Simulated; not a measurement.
## Two states of LiVO$_{2}$

```
V O Li
1.0
     4.91819    0.00000    0.00000
    -0.95207    5.17538    0.00000
     0.00000    0.00000   18.22979
V O Li
1 2 1
Direct
  0.64665 0.45738 0.49237
  0.03557 0.69105 0.50641
  0.32543 0.25452 0.46627
  0.42006 0.95337 0.53373
```

Level: PBE, dipole correction along c; 420 eV; 4×4×1 (shifted by 0.5, 0.5, 0 steps) mesh; fermi-dirac occupations (width 0.1 eV); the program, fixed geometry.

State A: V1 up (collinear spin). State B: no moments (collinear spin).

Compare the two self-consistent states.

State A is lower by 239.4 meV an atom at zero smearing; in free energy at this smearing B lies +212.8 meV an atom from A.

```
state  free energy (meV/atom)  largest moment in a small sphere (μB)  net moment (μB/cell)           gap on mesh (eV)  pressure (GPa)  largest force (eV/Å)
    A                     0.0                                   1.44                  2.00                       0.20            -2.3                  4.30
    B                   212.8                                   0.00                  0.00  0.04 (under the smearing)            -2.5                  4.66
```

Origin: a slab in vacuum, so it need not be a known compound. Caveats: the exchange-correlation potential is rough where the density is thin; semilocal functionals often miss the gap of such magnets; the k mesh is coarse if the cell is a metal; atoms or cell far from equilibrium; the gap is not wide against the smearing; stress is the mean over slab and vacuum; the input typed no starting moments; correlation that this level lacks may open a gap in such a compound.

Of two timed runs behind this (inputs of 4 atoms), the shorter took 71 s of wall time and the longer 83 s, on one thread (processor not recorded). The program was a development build.
